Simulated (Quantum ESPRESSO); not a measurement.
# SrO, rock salt type, strained in the (001) plane, stepped through biaxial strain in the plane, part 4 of 6

What law, if any, do the results for SrO, rock salt type, strained in the (001) plane follow against biaxial strain in the plane?

Quantum ESPRESSO 7.5; plane-wave DFT, PBE, GBRV ultrasoft pseudopotentials.

So far. Step 2 (Variable-cell relaxation of the reference):  The last row is no step: it is a fresh SCF in the final cell with a new plane-wave basis, +0 meV from the row before. Step 3 (Variable-cell relaxation, -4 %):  The last row is no step: it is a fresh SCF in the final cell with a new plane-wave basis, -1 meV from the row before.

## 6. Variable-cell relaxation, -3 %

Input file m1.relax.in:

```
&control
  prefix = 'm1.relax'
  outdir = './out'
  pseudo_dir = './pseudo'
  nstep = 40
  forc_conv_thr = 0.001
  calculation = 'vc-relax'
/
&system
  ibrav = 0
  nat = 4
  ntyp = 2
  ecutwfc = 50
  ecutrho = 250
  occupations = 'fixed'
/
&electrons
  conv_thr = 1e-10
  mixing_beta = 0.6
  electron_maxstep = 120
/
&ions
/
&cell
  cell_dofree = 'z'
  press_conv_thr = 0.3
/
ATOMIC_SPECIES
  Sr  87.6200  sr_pbe_v1.uspp.F.UPF
  O   15.9990  o_pbe_v1.2.uspp.F.UPF
CELL_PARAMETERS angstrom
  3.56268991497000 0.00000000000000 0.00000000000000
  0.00000000000000 3.56268991497000 0.00000000000000
  0.00000000000000 0.00000000000000 5.19422512900000
ATOMIC_POSITIONS crystal
  Sr  0.000000000000 0.000000000000 0.000000000000
  O   0.500000000000 0.500000000000 0.000000000000
  Sr  0.500000000000 0.500000000000 0.500000000000
  O   0.000000000000 0.000000000000 0.500000000000
K_POINTS automatic
  6 6 6 0 0 0
```

On the command line:

```bash
$ OMP_NUM_THREADS=1 mpirun -n 4 pw.x -nk 4 -in m1.relax.in > m1.relax.out
```

What it wrote:

```text
[banner, memory and clock lines left out]
Program PWSCF v.7.5 starts
[...]
Message from routine setup:
[...]
number of electrons       =        32.00
     number of Kohn-Sham states=           16
     kinetic-energy cutoff     =      50.0000  Ry
     charge density cutoff     =     250.0000  Ry
[...]
number of k points=    40
[...]
Dense  grid:    29581 G-vectors     FFT dimensions: (  36,  36,  50)
[...]
negative rho (up, down):  1.229E-01 0.000E+00
     Starting wfcs are   34 randomized atomic wfcs
[...]
negative rho (up, down):  1.245E-01 0.000E+00
[...]
estimated scf accuracy    <       1.57226610 Ry
[...]
negative rho (up, down):  1.262E-01 0.000E+00
[...]
estimated scf accuracy    <       2.50875588 Ry
[...]
negative rho (up, down):  1.288E-01 0.000E+00
[...]
estimated scf accuracy    <       0.01696013 Ry
[...]
negative rho (up, down):  1.284E-01 0.000E+00
[...]
estimated scf accuracy    <       0.08463731 Ry
[...]
negative rho (up, down):  1.290E-01 0.000E+00
[...]
estimated scf accuracy    <       0.00697548 Ry
[...]
negative rho (up, down):  1.291E-01 0.000E+00
[...]
estimated scf accuracy    <       0.00016235 Ry
[...]
negative rho (up, down):  1.291E-01 0.000E+00
[...]
estimated scf accuracy    <       0.00084782 Ry
[...]
negative rho (up, down):  1.290E-01 0.000E+00
[...]
estimated scf accuracy    <       0.00032581 Ry
[...]
negative rho (up, down):  1.290E-01 0.000E+00
[...]
estimated scf accuracy    <       0.00000057 Ry
[...]
negative rho (up, down):  1.290E-01 0.000E+00
[...]
estimated scf accuracy    <       0.00000003 Ry
[...]
negative rho (up, down):  1.290E-01 0.000E+00
[...]
estimated scf accuracy    <       0.00000005 Ry
[...]
negative rho (up, down):  1.290E-01 0.000E+00
[...]
estimated scf accuracy    <          1.7E-09 Ry
[...]
negative rho (up, down):  1.290E-01 0.000E+00
[...]
estimated scf accuracy    <          3.6E-09 Ry
[...]
negative rho (up, down):  1.290E-01 0.000E+00
[...]
estimated scf accuracy    <          2.2E-10 Ry
[...]
negative rho (up, down):  1.290E-01 0.000E+00
[...]
estimated scf accuracy    <          1.5E-10 Ry
[...]
negative rho (up, down):  1.290E-01 0.000E+00
[...]
highest occupied level (ev):     8.4360
!    total energy              =    -205.39454132 Ry
     estimated scf accuracy    <          2.7E-12 Ry
[...]
one-electron contribution =     -30.01412644 Ry
     hartree contribution      =      32.99454867 Ry
     xc contribution           =     -51.57204524 Ry
     ewald contribution        =    -156.80291831 Ry
     convergence has been achieved in  16 iterations
     negative rho (up, down):  1.290E-01 0.000E+00
[...]
Total force =     0.000000     Total SCF correction =     0.000000
[...]
negative rho (up, down):  1.290E-01 0.000E+00
[...]
negative rho (up, down):  1.288E-01 0.000E+00
[...]
negative rho (up, down):  1.288E-01 0.000E+00
[...]
estimated scf accuracy    <       0.00000993 Ry
[...]
negative rho (up, down):  1.288E-01 0.000E+00
[...]
estimated scf accuracy    <       0.00000293 Ry
[...]
negative rho (up, down):  1.288E-01 0.000E+00
[...]
estimated scf accuracy    <       0.00000049 Ry
[...]
negative rho (up, down):  1.288E-01 0.000E+00
[...]
estimated scf accuracy    <       0.00000003 Ry
[...]
negative rho (up, down):  1.288E-01 0.000E+00
[...]
estimated scf accuracy    <       0.00000002 Ry
[...]
negative rho (up, down):  1.288E-01 0.000E+00
[...]
estimated scf accuracy    <          4.9E-10 Ry
[...]
negative rho (up, down):  1.288E-01 0.000E+00
[...]
highest occupied level (ev):     8.3831
!    total energy              =    -205.39494069 Ry
     estimated scf accuracy    <          4.2E-11 Ry
[...]
one-electron contribution =     -30.43495932 Ry
     hartree contribution      =      33.12121987 Ry
     xc contribution           =     -51.56212643 Ry
     ewald contribution        =    -156.51907481 Ry
     convergence has been achieved in   7 iterations
     negative rho (up, down):  1.288E-01 0.000E+00
[...]
Total force =     0.000000     Total SCF correction =     0.000000
[...]
negative rho (up, down):  1.288E-01 0.000E+00
[...]
negative rho (up, down):  1.286E-01 0.000E+00
[...]
negative rho (up, down):  1.286E-01 0.000E+00
[...]
estimated scf accuracy    <       0.00002235 Ry
[...]
negative rho (up, down):  1.286E-01 0.000E+00
[...]
estimated scf accuracy    <       0.00000745 Ry
[...]
negative rho (up, down):  1.286E-01 0.000E+00
[...]
estimated scf accuracy    <       0.00000101 Ry
[...]
negative rho (up, down):  1.286E-01 0.000E+00
[...]
estimated scf accuracy    <       0.00000008 Ry
[...]
negative rho (up, down):  1.286E-01 0.000E+00
[...]
estimated scf accuracy    <       0.00000003 Ry
[...]
negative rho (up, down):  1.286E-01 0.000E+00
[...]
estimated scf accuracy    <          2.2E-09 Ry
[...]
negative rho (up, down):  1.286E-01 0.000E+00
[...]
estimated scf accuracy    <          3.9E-11 Ry
[...]
negative rho (up, down):  1.286E-01 0.000E+00
[...]
estimated scf accuracy    <          2.7E-11 Ry
[...]
negative rho (up, down):  1.286E-01 0.000E+00
[...]
highest occupied level (ev):     8.3045
!    total energy              =    -205.39529108 Ry
     estimated scf accuracy    <          2.3E-13 Ry
[...]
one-electron contribution =     -31.07051016 Ry
     hartree contribution      =      33.31519729 Ry
     xc contribution           =     -51.54774412 Ry
     ewald contribution        =    -156.09223410 Ry
     convergence has been achieved in   9 iterations
     negative rho (up, down):  1.286E-01 0.000E+00
[...]
Total force =     0.000000     Total SCF correction =     0.000000
[...]
negative rho (up, down):  1.286E-01 0.000E+00
[...]
negative rho (up, down):  1.285E-01 0.000E+00
[...]
negative rho (up, down):  1.285E-01 0.000E+00
[...]
estimated scf accuracy    <       0.00001189 Ry
[...]
negative rho (up, down):  1.285E-01 0.000E+00
[...]
estimated scf accuracy    <       0.00000440 Ry
[...]
negative rho (up, down):  1.285E-01 0.000E+00
[...]
estimated scf accuracy    <       0.00000051 Ry
[...]
negative rho (up, down):  1.285E-01 0.000E+00
[...]
estimated scf accuracy    <       0.00000005 Ry
[...]
negative rho (up, down):  1.285E-01 0.000E+00
[...]
estimated scf accuracy    <       0.00000002 Ry
[...]
negative rho (up, down):  1.285E-01 0.000E+00
[...]
estimated scf accuracy    <          5.9E-10 Ry
[...]
negative rho (up, down):  1.285E-01 0.000E+00
[...]
estimated scf accuracy    <          2.1E-11 Ry
[...]
negative rho (up, down):  1.285E-01 0.000E+00
[...]
estimated scf accuracy    <          2.9E-12 Ry
[...]
negative rho (up, down):  1.285E-01 0.000E+00
[...]
highest occupied level (ev):     8.2477
!    total energy              =    -205.39537274 Ry
     estimated scf accuracy    <          1.0E-13 Ry
[...]
one-electron contribution =     -31.53650508 Ry
     hartree contribution      =      33.45945606 Ry
     xc contribution           =     -51.53765377 Ry
     ewald contribution        =    -155.78066994 Ry
     convergence has been achieved in   9 iterations
     negative rho (up, down):  1.285E-01 0.000E+00
[...]
Total force =     0.000000     Total SCF correction =     0.000000
[...]
negative rho (up, down):  1.285E-01 0.000E+00
[...]
negative rho (up, down):  1.285E-01 0.000E+00
[...]
negative rho (up, down):  1.285E-01 0.000E+00
[...]
estimated scf accuracy    <       0.00000010 Ry
[...]
negative rho (up, down):  1.285E-01 0.000E+00
[...]
estimated scf accuracy    <       0.00000004 Ry
[...]
negative rho (up, down):  1.285E-01 0.000E+00
[...]
estimated scf accuracy    <          4.3E-09 Ry
[...]
negative rho (up, down):  1.285E-01 0.000E+00
[...]
estimated scf accuracy    <          4.0E-10 Ry
[...]
negative rho (up, down):  1.285E-01 0.000E+00
[...]
estimated scf accuracy    <          1.2E-10 Ry
[...]
negative rho (up, down):  1.285E-01 0.000E+00
[...]
estimated scf accuracy    <          6.2E-12 Ry
[...]
negative rho (up, down):  1.285E-01 0.000E+00
[...]
highest occupied level (ev):     8.2426
!    total energy              =    -205.39537334 Ry
     estimated scf accuracy    <          6.2E-13 Ry
[...]
one-electron contribution =     -31.57904446 Ry
     hartree contribution      =      33.47271038 Ry
     xc contribution           =     -51.53675184 Ry
     ewald contribution        =    -155.75228742 Ry
     convergence has been achieved in   7 iterations
     negative rho (up, down):  1.285E-01 0.000E+00
[...]
Total force =     0.000000     Total SCF correction =     0.000000
[...]
negative rho (up, down):  1.285E-01 0.000E+00
[...]
number of electrons       =        32.00
     number of Kohn-Sham states=           16
     kinetic-energy cutoff     =      50.0000  Ry
     charge density cutoff     =     250.0000  Ry
[...]
number of k points=    40
[...]
Dense  grid:    30223 G-vectors     FFT dimensions: (  36,  36,  54)
[...]
negative rho (up, down):  1.242E-01 0.000E+00
     Starting wfcs are   34 randomized atomic wfcs
[...]
negative rho (up, down):  1.261E-01 0.000E+00
[...]
estimated scf accuracy    <       1.54768280 Ry
[...]
negative rho (up, down):  1.279E-01 0.000E+00
[...]
estimated scf accuracy    <       2.49858975 Ry
[...]
negative rho (up, down):  1.310E-01 0.000E+00
[...]
estimated scf accuracy    <       0.01558740 Ry
[...]
negative rho (up, down):  1.306E-01 0.000E+00
[...]
estimated scf accuracy    <       0.06908183 Ry
[...]
negative rho (up, down):  1.312E-01 0.000E+00
[...]
estimated scf accuracy    <       0.00506625 Ry
[...]
negative rho (up, down):  1.312E-01 0.000E+00
[...]
estimated scf accuracy    <       0.00031150 Ry
[...]
negative rho (up, down):  1.311E-01 0.000E+00
[...]
estimated scf accuracy    <       0.00037801 Ry
[...]
negative rho (up, down):  1.311E-01 0.000E+00
[...]
estimated scf accuracy    <       0.00003373 Ry
[...]
negative rho (up, down):  1.311E-01 0.000E+00
[...]
estimated scf accuracy    <       0.00000006 Ry
[...]
negative rho (up, down):  1.311E-01 0.000E+00
[...]
estimated scf accuracy    <       0.00000022 Ry
[...]
negative rho (up, down):  1.311E-01 0.000E+00
[...]
estimated scf accuracy    <       0.00000021 Ry
[...]
negative rho (up, down):  1.311E-01 0.000E+00
[...]
estimated scf accuracy    <       0.00000002 Ry
[...]
negative rho (up, down):  1.311E-01 0.000E+00
[...]
estimated scf accuracy    <          1.5E-09 Ry
[...]
negative rho (up, down):  1.311E-01 0.000E+00
[...]
estimated scf accuracy    <          3.0E-11 Ry
[...]
negative rho (up, down):  1.311E-01 0.000E+00
[...]
estimated scf accuracy    <          5.0E-12 Ry
[...]
negative rho (up, down):  1.311E-01 0.000E+00
[...]
estimated scf accuracy    <          1.5E-12 Ry
[...]
negative rho (up, down):  1.311E-01 0.000E+00
[...]
highest occupied level (ev):     8.2425
!    total energy              =    -205.39543524 Ry
     estimated scf accuracy    <          6.6E-13 Ry
[...]
one-electron contribution =     -31.57914625 Ry
     hartree contribution      =      33.47277149 Ry
     xc contribution           =     -51.53677307 Ry
     ewald contribution        =    -155.75228741 Ry
     convergence has been achieved in  17 iterations
     negative rho (up, down):  1.311E-01 0.000E+00
[...]
Total force =     0.000000     Total SCF correction =     0.000000
[...]
negative rho (up, down):  1.311E-01 0.000E+00
[...]
```

The job ended after 42 s (4 MPI ranks of Arm Neoverse V2, shared host; peak memory 0.37 GiB).

The steps of the relaxation:

```
step  energy less that of the first step (eV)  largest force (eV/Å)  volume (Å³)
   1                                   0.0000                0.0000        65.93
   2                                  -0.0054                0.0000        66.27
   3                                  -0.0102                0.0000        66.78
   4                                  -0.0113                0.0000        67.15
   5                                  -0.0113                0.0000        67.18
   6                                  -0.0122                0.0000        67.18
```

```
conventional cell, symmetrised  before  after  change
                         a (Å)   3.563  3.563  +0.0 %
                         b (Å)   3.563  3.563  +0.0 %
                         c (Å)   5.194  5.293  +1.9 %
              volume (Å³/atom)   16.48  16.79  +1.9 %
```

Final coordinates:

```xyz
4
Lattice="3.5627 0.0000 0.0000 0.0000 3.5627 0.0000 0.0000 0.0000 5.2927" Properties=species:S:1:pos:R:3 pbc="T T T"
Sr    0.0000    0.0000    0.0000
O     1.7813    1.7813    0.0000
Sr    1.7813    1.7813    2.6463
O     0.0000    0.0000    2.6463
```

 The last row is no step: it is a fresh SCF in the final cell with a new plane-wave basis, -1 meV from the row before.

This step gave:

```
free energy                    : -2794.5473 eV
valence top, on the run's zero : 8.242 eV
```

## 7. SCF with pw.x, -3 %

Input file m1.scf.in:

```
&control
  prefix = 'm1.scf'
  outdir = './out'
  pseudo_dir = './pseudo'
  calculation = 'scf'
  tprnfor = .true.
/
&system
  ibrav = 0
  nat = 4
  ntyp = 2
  ecutwfc = 40
  ecutrho = 200
  occupations = 'fixed'
  nbnd = 20
/
&electrons
  conv_thr = 1e-09
  mixing_beta = 0.6
  electron_maxstep = 120
/
ATOMIC_SPECIES
  Sr  87.6200  sr_pbe_v1.uspp.F.UPF
  O   15.9990  o_pbe_v1.2.uspp.F.UPF
CELL_PARAMETERS angstrom
  3.56268991500000 0.00000000000000 0.00000000000000
  0.00000000000000 3.56268991500000 0.00000000000000
  0.00000000000000 0.00000000000000 5.29269227700000
ATOMIC_POSITIONS crystal
  Sr  0.000000000000 0.000000000000 0.000000000000
  O   0.500000000000 0.500000000000 0.000000000000
  Sr  0.500000000000 0.500000000000 0.500000000000
  O   0.000000000000 0.000000000000 0.500000000000
K_POINTS automatic
  6 6 6 0 0 0
```

On the command line:

```bash
$ OMP_NUM_THREADS=1 mpirun -n 4 pw.x -nk 4 -in m1.scf.in > m1.scf.out
```

What it wrote:

```text
[banner, memory and clock lines left out]
Program PWSCF v.7.5 starts
[...]
Message from routine setup:
[...]
number of electrons       =        32.00
     number of Kohn-Sham states=           20
     kinetic-energy cutoff     =      40.0000  Ry
     charge density cutoff     =     200.0000  Ry
[...]
number of k points=    40
[...]
Dense  grid:    21673 G-vectors     FFT dimensions: (  32,  32,  45)
[...]
negative rho (up, down):  1.234E-01 0.000E+00
     Starting wfcs are   34 randomized atomic wfcs
[...]
negative rho (up, down):  1.248E-01 0.000E+00
[...]
estimated scf accuracy    <       1.56942699 Ry
[...]
negative rho (up, down):  1.263E-01 0.000E+00
[...]
estimated scf accuracy    <       2.82031538 Ry
[...]
negative rho (up, down):  1.312E-01 0.000E+00
[...]
estimated scf accuracy    <       0.02048186 Ry
[...]
negative rho (up, down):  1.290E-01 0.000E+00
[...]
estimated scf accuracy    <       0.01838577 Ry
[...]
negative rho (up, down):  1.294E-01 0.000E+00
[...]
estimated scf accuracy    <       0.00245825 Ry
[...]
negative rho (up, down):  1.292E-01 0.000E+00
[...]
estimated scf accuracy    <       0.00105676 Ry
[...]
negative rho (up, down):  1.292E-01 0.000E+00
[...]
estimated scf accuracy    <       0.00001690 Ry
[...]
negative rho (up, down):  1.292E-01 0.000E+00
[...]
estimated scf accuracy    <       0.00000017 Ry
[...]
negative rho (up, down):  1.292E-01 0.000E+00
[...]
estimated scf accuracy    <       0.00000503 Ry
[...]
negative rho (up, down):  1.292E-01 0.000E+00
[...]
estimated scf accuracy    <       0.00000113 Ry
[...]
negative rho (up, down):  1.292E-01 0.000E+00
[...]
estimated scf accuracy    <       0.00000007 Ry
[...]
negative rho (up, down):  1.292E-01 0.000E+00
[...]
estimated scf accuracy    <          2.3E-09 Ry
[...]
negative rho (up, down):  1.292E-01 0.000E+00
[...]
highest occupied, lowest unoccupied level (ev):     8.2429   11.4579
!    total energy              =    -205.39473953 Ry
     estimated scf accuracy    <          6.1E-10 Ry
[...]
one-electron contribution =     -31.57794426 Ry
     hartree contribution      =      33.47190612 Ry
     xc contribution           =     -51.53641397 Ry
     ewald contribution        =    -155.75228742 Ry
     convergence has been achieved in  13 iterations
     negative rho (up, down):  1.292E-01 0.000E+00
[...]
Total force =     0.000000     Total SCF correction =     0.000000
[...]
```

Elapsed: 8.7 s, on 4 MPI ranks; peak memory 0.3 GiB; 35 s of CPU time.

Numbers from this step:

| Quantity | Value |
| --- | --- |
| free energy | -2794.5378 eV |
| valence top, on the run's zero | 8.243 eV |
| conduction bottom, on the run's zero | 11.46 eV |
| gap by band count | 3.215 eV |

## 8. Complex band structure, -3 %

Input file m1.cbs.in:

```
&inputcond
  outdir = './out'
  prefixl = 'm1.scf'
  band_file = 'm1.cbs'
  ikind = 0
  ewind = 4.0
  epsproj = 1e-05
  nz1 = 7
  energy0 = 5.55
  denergy = -0.15
/
3
  0.00000000 0.00000000 1.00000000
  0.50000000 0.00000000 1.00000000
  0.50000000 0.50000000 1.00000000
45
```

On the command line:

```bash
$ OMP_NUM_THREADS=1 mpirun -n 4 pwcond.x -in m1.cbs.in > m1.cbs.out
```

What it wrote:

```text
[banner, memory and clock lines left out]
Program PWCOND v.7.5 starts
[citation notice left out]

[...]
./out/m1.scf.save/

[...]
negative rho (up, down):  1.292E-01 0.000E+00
     Reading collected, re-writing distributed wavefunctions

===== INPUT FILE containing the left lead =====

     GEOMETRY:

     lattice parameter (alat)  =       6.7325  a.u.
     the volume                =     453.3455 (a.u.)^3
     the cross section         =      45.3267 (a.u.)^2
     l of the unit cell        =       1.4856 (alat)
[...]
Right moving states:
   k1(2pi/a)   k2(2pi/a)   E-Ef (eV)
  -0.3276816  -0.0000000  -0.9000000
  -0.3277160   0.0000000  -0.9000000
 Left moving states:
   k1(2pi/a)   k2(2pi/a)   E-Ef (eV)
   0.3276816  -0.0000000  -0.9000000
   0.3277160   0.0000000  -0.9000000

---  E-Ef =   -1.0500000  k =    0.5000000   0.5000000
---  ie =         45  ik =          3
 Nchannels of the left tip =            2
 Right moving states:
   k1(2pi/a)   k2(2pi/a)   E-Ef (eV)
  -0.4100330  -0.0000000  -1.0500000
  -0.4101009   0.0000000  -1.0500000
 Left moving states:
   k1(2pi/a)   k2(2pi/a)   E-Ef (eV)
   0.4100330  -0.0000000  -1.0500000
   0.4101009   0.0000000  -1.0500000

[...]
```

The job ended after 47 s (4 MPI ranks; peak memory 0.23 GiB).

K across = (0, 0) in the cell's reciprocal vectors; values within 0.0025 1/Å of each other count once, columns are sorted by size at each energy, a dash where no further value was kept. Im kz of the slowest decaying states against energy, zero at the highest filled level of the SCF mesh:

| energy (eV) | decay 1 (Å⁻¹) | decay 2 (Å⁻¹) | decay 3 (Å⁻¹) |
| --- | --- | --- | --- |
| -1.05 | 0.828 | 1.15 | 1.50 |
| -0.90 | 0.789 | 1.14 | 1.48 |
| -0.75 | 0.744 | 1.12 | 1.47 |
| -0.45 | 0.181 | 0.62 | 1.08 |
| -0.30 | 0.237 | 0.518 | 1.06 |
| -0.15 | 0.039 | 0.277 | 0.306 |
| 0.00 | 0.039 | 0.117 | 0.309 |
| 0.15 | 0.156 | 0.335 | 0.383 |
| 0.45 | 0.204 | 0.377 | 0.526 |
| 0.60 | 0.22 | 0.394 | 0.56 |
| 0.75 | 0.233 | 0.409 | 0.584 |
| 0.90 | 0.243 | 0.423 | 0.601 |
| 1.05 | 0.252 | 0.434 | 0.613 |
| 1.20 | 0.258 | 0.445 | 0.622 |
| 1.50 | 0.266 | 0.464 | 0.632 |
| 1.65 | 0.268 | 0.472 | 0.634 |
| 1.80 | 0.269 | 0.479 | 0.634 |
| 1.95 | 0.268 | 0.486 | 0.633 |
| 2.10 | 0.267 | 0.491 | 0.631 |
| 2.40 | 0.26 | 0.502 | 0.559 |
| 2.55 | 0.254 | 0.506 | 0.516 |
| 2.70 | 0.247 | 0.468 | 0.51 |
| 2.85 | 0.238 | 0.414 | 0.513 |
| 3.00 | 0.228 | 0.351 | 0.516 |
| 3.30 | 0.161 | 0.2 | 0.521 |
| 3.45 | 0.181 | 0.522 | 0.572 |
| 3.60 | 0.158 | 0.524 | 0.562 |
| 3.75 | 0.126 | 0.525 | 0.551 |
| 3.90 | 0.078 | 0.525 | 0.539 |
| 4.05 | 0.525 | 0.871 | 1.04 |
| 4.35 | 0.497 | 0.525 | 0.824 |
| 4.50 | 0.482 | 0.524 | 0.8 |
| 4.65 | 0.465 | 0.523 | 0.776 |
| 4.80 | 0.447 | 0.521 | 0.752 |
| 4.95 | 0.428 | 0.519 | 0.728 |
| 5.25 | 0.385 | 0.515 | 0.679 |
| 5.40 | 0.361 | 0.512 | 0.655 |
| 5.55 | 0.334 | 0.508 | 0.631 |

(Part 4 of 6 ends here.)

[Logs are printed without paths, hosts, clocks, repeated set-up lines and the standing remarks that a program may print on its own settings, such as how far it seeks lower states.]

[Hosts, paths, dates, database ids (printed as entryN), source tags and the programs' standing remarks are cut or masked in the printed files.]

[Maps of the electrostatic potential energy from the unnamed code leave out the sawtooth potential of an applied field or a dipole correction, so their vacuum need not be flat; planar profiles and work functions include it.]
